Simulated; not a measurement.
Level of theory: DFT, PBEsol, scalar-relativistic, no spin polarisation; plane waves to 420 eV with PAW datasets, 6×6×8 k-mesh, Gaussian smearing of 0.05 eV. The datasets are the program's generated set soft_2.

The calculation on SrX, where X is one element, gave:

| Item | Value |
| --- | --- |
| Space group | Pm-3m (No. 221) |
| Conventional cell | a = 4.014 Å, b = 4.014 Å, c = 4.014 Å, α = 90.00°, β = 90.00°, γ = 90.00° |
| Volume | 32.35 Å³/atom |
| Band gap | 0.31 eV |
| Smallest direct gap | 0.31 eV |
| Formation energy from the elements (0 K, uncorrected) | -1.53 eV/atom |
| Bulk modulus (Birch–Murnaghan) | 39 GPa |
| Pressure derivative B0′ | 4.3 |
| Shear modulus (Hill) | 15.5 GPa |
| Young's modulus | 41 GPa |
| Poisson's ratio | 0.33 |
| Elastically stable | yes |

Sites: Sr on 1b, X on 1a.

Question: Which element is X?
A. Sb
B. Te
C. Sn
D. I

Answer: B. X is Te, so the compound is SrTe.

This is a trial structure: the heavier alkaline earths' oxides and chalcogenides take the rock-salt structure.

Spin–orbit coupling, which matters for such heavy elements, is left out. Spin–orbit coupling shifts the heavy anion's p levels by more than this gap and may close it.

Wall times with 4 atoms in the input, where recorded: PBEsol fixed-volume relaxation (4 runs), 12 to 13 s each; PBEsol single point, 23 s; PBEsol elastic-constant run, 67 s. They ran on 4 threads (processor not recorded). The times give a sense of scale, and aren't a controlled comparison. The program was a development build.
